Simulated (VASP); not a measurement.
# Si8H in VASP: relaxation of the atoms with PBE

Aim: the relaxation of the atoms of Si8H with PBE.

Program: VASP 6.6.1. These are calculated values, not measurements. Logs are shortened: lines on timing, memory, paths and dates and some standing lists are left out, and cuts for length are marked.

## Step 1: The slab as given

The cell holds a slab with vacuum, 9 atoms: a = 3.867 Å, b = 3.867 Å, c = 29.975 Å, α = 90.00°, β = 90.00°, γ = 120.00°.

The cell was built by a generator and needn't be a form met in nature.

## Step 2: Relaxation of the atoms, PBE

File INCAR:

```
PREC = Accurate
ENCUT = 520
EDIFF = 1E-7
ISMEAR = 0
SIGMA = 0.05
LREAL = F
LASPH = T
NELM = 120
ALGO = Normal
ISIF = 2
LWAVE = F
LCHARG = F
LDIPOL = T
IDIPOL = 3
DIPOL = 0.5 0.5 0.500
GGA = PE
IBRION = 2
NSW = 90
EDIFFG = -0.02
KPAR = 2
```

File KPOINTS:

```
regular mesh
0
Gamma
  10 10 1
```

File POSCAR:

```
Si8H
1.0
    3.8668983000      0.0000000000      0.0000000000
   -1.9334491000      3.3488322000      0.0000000000
    0.0000000000      0.0000000000     29.9752887400
Si H
8 1
Direct
    0.0000000000      0.0000000000      0.3538595900
    0.6666670000      0.3333330000      0.3801923100
    0.6666670000      0.3333330000      0.4591904800
    0.3333330000      0.6666670000      0.4855232000
    0.3333330000      0.6666670000      0.5645213700
    0.0000000000      0.0000000000      0.5908540900
    0.0000000000      0.0000000000      0.6698489100
    0.6666670000      0.3333330000      0.6961816300
    0.0000000000      0.0000000000      0.3038183700
```

Potentials or basis: VASP PAW PBE potentials, release 64 (Si, H).

Started as:

```
cat potpaw_PBE.64/Si/POTCAR potpaw_PBE.64/H/POTCAR > POTCAR
mpirun -np 2 vasp_std > vasp.out
```

OUTCAR:

```text
PREC = Accurate
   ENCUT = 520
   EDIFF = 1E-7
   ISMEAR = 0
   LREAL = F
   LASPH = T
   NELM = 120
   ISIF = 2
   GGA = PE
   IBRION = 2
   NSW = 90
   EDIFFG = -0.02

 ion  position               nearest neighbor table
   1  0.000  0.000  0.354-   9 1.50   2 2.37   2 2.37   2 2.37
   2  0.667  0.333  0.380-   1 2.37   1 2.37   1 2.37   3 2.37
   3  0.667  0.333  0.459-   4 2.37   4 2.37   4 2.37   2 2.37
   4  0.333  0.667  0.486-   3 2.37   3 2.37   3 2.37   5 2.37
   5  0.333  0.667  0.565-   6 2.37   6 2.37   6 2.37   4 2.37
   6  0.000  0.000  0.591-   7 2.37   5 2.37   5 2.37   5 2.37
   7  0.000  0.000  0.670-   6 2.37   8 2.37   8 2.37   8 2.37
   8  0.667  0.333  0.696-   7 2.37   7 2.37   7 2.37
   9  0.000  0.000  0.304-   1 1.50

  LATTYP: Found a hexagonal cell.
 ALAT       =     3.8668983000
 C/A-ratio  =     7.7517654757

  Lattice vectors:

 A1 = (   3.8668983000,   0.0000000000,   0.0000000000)
 A2 = (  -1.9334491000,   3.3488322000,   0.0000000000)
 A3 = (   0.0000000000,   0.0000000000,  29.9752887400)

Analysis of symmetry for initial positions (statically):
=====================================================================
 Subroutine PRICEL returns:
 Original cell was already a primitive cell.

 Routine SETGRP: Setting up the symmetry group for a
 hexagonal supercell.

 Subroutine GETGRP returns: Found  6 space group operations
 (whereof  6 operations were pure point group operations)
 out of a pool of 24 trial point group operations.

The static configuration has the point symmetry C_3v.

Analysis of symmetry for dynamics (positions and initial velocities):
=====================================================================
 Subroutine PRICEL returns:
 Original cell was already a primitive cell.

 Routine SETGRP: Setting up the symmetry group for a
 hexagonal supercell.

 Subroutine GETGRP returns: Found  6 space group operations
 (whereof  6 operations were pure point group operations)
 out of a pool of 24 trial point group operations.

The dynamic configuration has the point symmetry C_3v.

 Subroutine INISYM returns: Found  6 space group operations
 (whereof  6 operations are pure point group operations),
 and found     1 'primitive' translations

----------------------------------------------------------------------------------------

                                     Primitive cell

  volume of cell :     388.1678

  direct lattice vectors                    reciprocal lattice vectors
     3.866898300  0.000000000  0.000000000     0.258605198  0.149305775  0.000000000
    -1.933449100  3.348832200  0.000000000     0.000000000  0.298611558  0.000000000
     0.000000000  0.000000000 29.975288740     0.000000000  0.000000000  0.033360813

  length of vectors
     3.866898300  3.866898308 29.975288740     0.298611558  0.298611558  0.033360813

  position of ions in fractional coordinates (direct lattice)
     0.000000000  0.000000000  0.353859590
     0.666667000  0.333333000  0.380192310
     0.666667000  0.333333000  0.459190480
     0.333333000  0.666667000  0.485523200
     0.333333000  0.666667000  0.564521370
     0.000000000  0.000000000  0.590854090
     0.000000000  0.000000000  0.669848910
     0.666667000  0.333333000  0.696181630
     0.000000000  0.000000000  0.303818370

  ion indices of the primitive-cell ions
   primitive index   ion index
                 1           1
                 2           2
                 3           3
                 4           4
                 5           5
                 6           6
                 7           7
                 8           8
                 9           9

----------------------------------------------------------------------------------------

 KPOINTS: regular mesh

Automatic generation of k-mesh.
 Grid dimensions read from file:
[... 27 lines left out ...]
  0.500000 -0.000000  0.000000      3.000000
  0.100000  0.100000  0.000000      6.000000
  0.200000  0.100000  0.000000     12.000000
  0.300000  0.100000  0.000000     12.000000
  0.400000  0.100000  0.000000     12.000000
  0.200000  0.200000  0.000000      6.000000
  0.300000  0.200000  0.000000     12.000000
  0.400000  0.200000  0.000000      6.000000
  0.300000  0.300000  0.000000      6.000000
   k-points           NKPTS =     14   k-points in BZ     NKDIM =     14   number of bands    NBANDS=     21
   number of dos      NEDOS =    301   number of ions     NIONS =      9
   total plane-waves  NPLWV = 201600
   dimension x,y,z NGX =    30 NGY =   30 NGZ =  224
   dimension x,y,z NGXF=    60 NGYF=   60 NGZF=  448
   ions per type =               8   1
   NGX,Y,Z   is equivalent  to a cutoff of  12.90, 12.90, 12.42 a.u.
   NGXF,Y,Z  is equivalent  to a cutoff of  25.80, 25.80, 24.85 a.u.
 SYSTEM =  unknown system
   PREC   = accura    normal or accurate (medium, high low for compatibility)
   ISTART =      0    job   : 0-new  1-cont  2-samecut
   ICHARG =      2    charge: 1-file 2-atom 10-const
   ISPIN  =      1    spin polarized calculation?
   LNONCOLLINEAR =      F non collinear calculations
   LSORBIT =      F    spin-orbit coupling
   LASPH  =      T    aspherical Exc in radial PAW
   ENCUT  =  520.0 eV  38.22 Ry    6.18 a.u.   7.19  7.19 55.73*2*pi/ulx,y,z
   NELM   =    120;   NELMIN=  2; NELMDL= -5     # of ELM steps
   EDIFF  = 0.1E-06   stopping-criterion for ELM
   LREAL  =      F    real-space projection
   EDIFFG = -.2E-01   stopping-criterion for IOM
   NSW    =     90    number of steps for IOM
   IBRION =      2    ionic relax: 0-MD 1-quasi-New 2-CG
   NFREE  =      1    steps in history (QN), initial steepest desc. (CG)
   ISIF   =      2    stress and relaxation
   ISYM   =      2    0-nonsym 1-usesym 2-fastsym
   POTIM  = 0.5000    time-step for ionic-motion
   TEBEG  =    0.0;   TEEND  =   0.0 temperature during run
   PSTRESS=    0.0 pullay stress
   NELECT =      33.0000    total number of electrons
   NUPDOWN=      -1.0000    fix difference up-down
   EMIN   =  10.00;   EMAX   =-10.00  energy-range for DOS
   EFERMI =   0.00;   METHOD = LEGACY
   ISMEAR =     0;   SIGMA  =   0.05  broadening in eV -4-tet -1-fermi 0-gaus
   EFERMI_NEDOS =   21; number of points for ismear=-14 and -15
   IALGO  =     38    algorithm
   IMIX   =      4    mixing-type and parameters
     AMIX     =   0.40;   BMIX     =  1.00
     AMIX_MAG =   1.60;   BMIX_MAG =  1.00
  volume/ion in A,a.u.               =      43.13       291.05
  Fermi-wavevector in a.u.,A,eV,Ry     =   0.719846  1.360312  7.050245  0.518178
  Thomas-Fermi vector in A             =   1.809146
   LORBIT       =      0    0 simple, 1 ext, 2 COOP (PROOUT), +10 PAW based schemes
   GGA     = PE    functional components
   LHFCALC =     F    Hartree Fock is set to
   AEXX    =    0.0000 exact exchange contribution
   IVDW    =     0    specifies the selected vdW correction
   LEPSILON=     F    determine dielectric tensor
   LRPA    =     F    only Hartree local field effects (RPA)
 conjugate gradient relaxation of ions
 non-spin polarized calculation
 Gauss-broadening in eV      SIGMA  =   0.05
  energy-cutoff  :      520.00
  volume of cell :      388.17
 maximum number of plane-waves:     10502
 NGX is ok and might be reduce to    30
   NGX = 15   NGY = 15   NGZ =111

 dipolmoment           0.000000      0.000000     -0.043193 electrons x Angstroem

--------------------------------------- Ionic step        1  -------------------------------------------

 number of electron      33.0000003 magnetization

 Free energy of the ion-electron system (eV)
  ---------------------------------------------------
  ext. energy  EPLUGINS =         0.00000000
  ---------------------------------------------------
  free energy    TOTEN  =       -45.35819650 eV

  energy without entropy =      -45.35097513  energy(sigma->0) =      -45.35458581

------------------------ aborting loop because EDIFF is reached ----------------------------------------

  FORCE on cell =-STRESS in cart. coord.  units (eV):
  Direction    XX          YY          ZZ          XY          YZ          ZX
  --------------------------------------------------------------------------------------
  -------------------------------------------------------------------------------------
  Total       -0.2944300     -0.2944300     -0.8035272     -0.0000000      0.0000000     -0.0000000
  in kB       -1.2152711     -1.2152711     -3.3165890     -0.0000000      0.0000000     -0.0000000
  external PRESSURE =      -1.9157104 kB  Pullay stress =       0.0000000 kB
[... 110 lines left out ...]
  FREE ENERGIE OF THE ION-ELECTRON SYSTEM (eV)
  ---------------------------------------------------
  free  energy   TOTEN  =       -45.4028697350 eV

  energy  without entropy=      -45.3966396667  energy(sigma->0) =      -45.39975470

 vacuum level on the upper side and lower side of the slab       (xc-potential included)        -0.029        -0.260

[... ionic steps 4 to 16 ...]

--------------------------------------- Ionic step       17  -------------------------------------------

 number of electron      33.0000003 magnetization

------------------------ aborting loop because EDIFF is reached ----------------------------------------
[... 81 lines left out ...]
--------------------------------------- Ionic step       19  -------------------------------------------

 number of electron      33.0000003 magnetization

 dipolmoment           0.000000      0.000000      0.016252 electrons x Angstroem

 Free energy of the ion-electron system (eV)
  ---------------------------------------------------
  ext. energy  EPLUGINS =         0.00000000
  ---------------------------------------------------
  free energy    TOTEN  =       -45.42145488 eV

  energy without entropy =      -45.41621688  energy(sigma->0) =      -45.41883588

 E-fermi :  -0.0963     XC(G=0):  -4.4696

 val. band max:       -0.1537309259   @ k =   0.3000   0.2000   0.0000
 cond. band min:      -0.0924021025   @ k =   0.3000  -0.0000   0.0000
 fundamental gap:      0.0613288234
 Fermi energy:        -0.0962523641

 k-point     1 :       0.0000    0.0000    0.0000
  band No.  band energies     occupation
      1     -12.0358      2.00000
      2     -11.6107      2.00000
      3     -10.9274      2.00000
      4     -10.1872      2.00000
      5      -6.8468      2.00000
      6      -5.5812      2.00000
[... 325 lines left out ...]
     20       2.4234      0.00000
     21       3.3912      0.00000

------------------------ aborting loop because EDIFF is reached ----------------------------------------

 vacuum level on the upper side and lower side of the slab       (xc-potential included)         0.086        -0.136

  FORCE on cell =-STRESS in cart. coord.  units (eV):
  Direction    XX          YY          ZZ          XY          YZ          ZX
  --------------------------------------------------------------------------------------
  -------------------------------------------------------------------------------------
  Total        0.6274323      0.6274324     -0.0238085      0.0000000      0.0000000     -0.0000000
  in kB        2.5897508      2.5897508     -0.0982706      0.0000000      0.0000000     -0.0000000
  external PRESSURE =       1.6937437 kB  Pullay stress =       0.0000000 kB
[... 24 lines left out ...]
  FREE ENERGIE OF THE ION-ELECTRON SYSTEM (eV)
  ---------------------------------------------------
  free  energy   TOTEN  =       -45.4214548848 eV

  energy  without entropy=      -45.4162168757  energy(sigma->0) =      -45.41883588

 reached required accuracy - stopping structural energy minimisation

 vacuum level on the upper side and lower side of the slab         4.476         4.246
```

Wall time 10 min (2 MPI ranks of Intel Xeon 6975P-C (Granite Rapids), shared host); peak memory 0.54 GiB.

Results:

```yaml
Free_energy: -45.4215 eV
Energy_gained_by_relaxing: 7.0 meV/atom
Ionic_steps: 19
Band_gap_on_the_k_mesh: none (metal or under the smearing width)
```

Forces in eV/Å, atoms in the order of the input:
```
Si   0.000  0.000 -0.001
Si   0.000  0.000  0.001
Si   0.000  0.000  0.000
Si   0.000  0.000 -0.002
Si   0.000  0.000  0.002
Si   0.000  0.000  0.000
Si   0.000  0.000 -0.002
Si   0.000  0.000  0.002
H    0.000  0.000  0.000
```

Step by step:
| step | energy change (eV) | largest force (eV/Å) | pressure (GPa) |
| --- | --- | --- | --- |
| 1 | 0.0000 | 0.7774 | -0.19 |
| 2 | -0.0408 | 0.4049 | -0.16 |
| 3 | -0.0447 | 0.2981 | -0.14 |
| 4 | -0.0542 | 0.1861 | -0.06 |
| 5 | -0.0542 | 0.2175 | -0.06 |
| 6 | -0.0586 | 0.0876 | -0.03 |
| 7 | -0.0589 | 0.0945 | -0.02 |
| 8 | -0.0601 | 0.0626 | 0.00 |
| 9 | -0.0605 | 0.0884 | 0.02 |
| 10 | -0.0615 | 0.0522 | 0.04 |
| 11 | -0.0619 | 0.0625 | 0.06 |
| 12 | -0.0624 | 0.0344 | 0.08 |
| 13 | -0.0625 | 0.0515 | 0.09 |
| 14 | -0.0629 | 0.0457 | 0.12 |
| 15 | -0.0629 | 0.0572 | 0.13 |
| 16 | -0.0631 | 0.0554 | 0.15 |
| 17 | -0.0632 | 0.0485 | 0.15 |
| 18 | -0.0632 | 0.0209 | 0.18 |
| 19 | -0.0633 | 0.0022 | 0.17 |

Final structure:
```
Si H
1.0
     3.86690    0.00000    0.00000
    -1.93345    3.34883    0.00000
     0.00000    0.00000   29.97529
Si H
8 1
Direct
  0.00000 0.00000 0.35524
  0.66667 0.33333 0.38062
  0.66667 0.33333 0.45952
  0.33333 0.66667 0.48583
  0.33333 0.66667 0.56503
  0.00000 0.00000 0.59087
  0.00000 0.00000 0.67048
  0.66667 0.33333 0.69134
  0.00000 0.00000 0.30506
```
